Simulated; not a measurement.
All numbers below come from an electronic-structure code, DFT PBE, scalar-relativistic, plane waves, PAW. Cutoff 420 eV, Γ-centred meshes of about 0.25 Å⁻¹ or finer for metals and 0.3 Å⁻¹ for insulators (2π included), Gaussian smearing. No spin polarisation.

These are static total energies at zero pressure.

Two relaxed structures of Sr2Pb3WC2:

1.

```yaml
crystal:
  lattice:
    - [6.74338, 0.00000, 0.00000]
    - [-3.37169, 5.83994, 0.00000]
    - [0.00000, 0.00000, 5.51506]
  atoms:
    - { symbol: Sr, position: [0.33333, 0.66667, 0.50000] }
    - { symbol: Sr, position: [0.66667, 0.33333, 0.50000] }
    - { symbol: Pb, position: [0.42918, 0.00000, 0.00000] }
    - { symbol: Pb, position: [0.00000, 0.42918, 0.00000] }
    - { symbol: Pb, position: [0.57082, 0.57082, 0.00000] }
    - { symbol: W, position: [0.00000, 0.00000, 0.00000] }
    - { symbol: C, position: [0.00000, 0.00000, 0.61793] }
    - { symbol: C, position: [0.00000, 0.00000, 0.38207] }
```

2.

```yaml
crystal:
  lattice:
    - [5.35185, 0.00000, 0.00000]
    - [-2.67592, 4.63484, 0.00000]
    - [0.00000, 0.00000, 8.30269]
  atoms:
    - { symbol: Sr, position: [0.33333, 0.66667, 0.33879] }
    - { symbol: Sr, position: [0.66667, 0.33333, 0.33879] }
    - { symbol: Pb, position: [0.33333, 0.66667, 0.73095] }
    - { symbol: Pb, position: [0.66667, 0.33333, 0.73095] }
    - { symbol: Pb, position: [0.00000, 0.00000, 0.95493] }
    - { symbol: W, position: [0.00000, 0.00000, 0.60745] }
    - { symbol: C, position: [0.00000, 0.00000, 0.21525] }
    - { symbol: C, position: [0.00000, 0.00000, 0.37869] }
```

Question: Which would you expect to be lower, and how large is the difference?

Answer: Cell 1 is lower, by 177 meV/atom. Cell 1 has space group P-62m (No. 189), 27.1 Å³/atom and no gap on its mesh; cell 2 has space group P6mm (No. 183), 25.7 Å³/atom and no gap. Counting Pb, Sr or W atoms around C (for each partner element, those within 1.25 times its shortest distance or 1.15 times the sum of covalent radii, where it is the nearest in units of that sum or under 1.3; a plus sign parts groups by distance over the sum of covalent radii), cell 1 has C 1 and cell 2 has C 1+6. Cell 1 and cell 2 both hold C–C pairs. The lower one is the more open, so pressure narrows the difference. Even the lower one lies +0.50 eV/atom against the reference forms of the elements (uncorrected), so neither is stable at this level. Both come from trial cells of a structure search, whose lowest cell (Pm, 27.1 Å³/atom) lies 0.38 eV/atom below the lower of the two.

Spin–orbit coupling, which can matter for Pb and W, is left out. A magnetic state wasn't ruled out in cells without spin, among them P-62m. With atoms moved at random, cell 1 (by 0.38 eV/atom) fell into a lower structure. Cell 2 had no clear such test and can be a saddle point. Some types were kept out of the candidates beforehand, so the set may lack a known form.

Wall-clock times, where recorded: PBE cell relaxation (3 runs, 8 atoms), 80 s to 8.2 min each on one thread; PBE phonon run, 7.6 min on 3 threads. They ran on Intel Xeon 6975P-C (Granite Rapids). Launch command of the longest: `dft run input.yaml --threads 1 --pin off --max-ram 2560MiB --backend cpu --events-out ev --progress --plain --runs-dir out`. This isn't a like-for-like benchmark. The hosts were shared with other jobs. The program was a development build.
